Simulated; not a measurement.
Crystal: CoP.

```
Co P
1.0
     2.73911    0.00000    0.00000
     0.00000    2.73911    0.00000
     0.00000    0.00000    2.96042
Co P
1 1
Direct
  0.00000 0.00000 0.00000
  0.50000 0.50000 0.50000
```

The cell was built by a generator and needn't be a form met in nature.

Base run:

| Quantity | Value |
| --- | --- |
| Program | unnamed code |
| Functional | PBE |
| Potentials or basis | built-in PAW |
| Cutoff | 420 eV (not typed: the program's choice for these potentials) |
| k mesh | 8 × 8 × 8 |
| Occupations | fermi-dirac, width 0.05 eV |
| Spin | collinear spin, ferromagnetic start |
| Starting moments | [0.5, 0.0] μB |
| Fixed moment | 0.5 μB |

Its results: pressure 0.6 GPa; site moments Co +0.51; P +0.01 μB.

Question: The run is repeated on the same cell with these changes: fixed moment from 0.5 μB to 4 μB; moments at the start from [0.5, 0.0] to [4.0, 0.0]. What comes out?

Answer: Pressure 49.2 GPa; site moments Co +2.67; P +0.81 μB.

Caveats: the total moment is fixed, so each spin has its own Fermi level; a cell with one magnetic atom can't hold antiferromagnetic order, which such compounds often take; the thresholds are loose for stress; the pressure on the cell as given is tens of GPa (some runs).

Cost: of two timed runs behind this (PBE single point; inputs of 2 atoms), the shorter took 1.8 s of wall time and the longer 1.9 s, on 2 threads of Arm Neoverse V2. Launch command: `dft run input.yaml --threads 2 --pin off --max-ram 5632MiB --backend cpu --events-out ev --progress --plain --runs-dir out`. The hosts were shared with other jobs. The program was a development build.
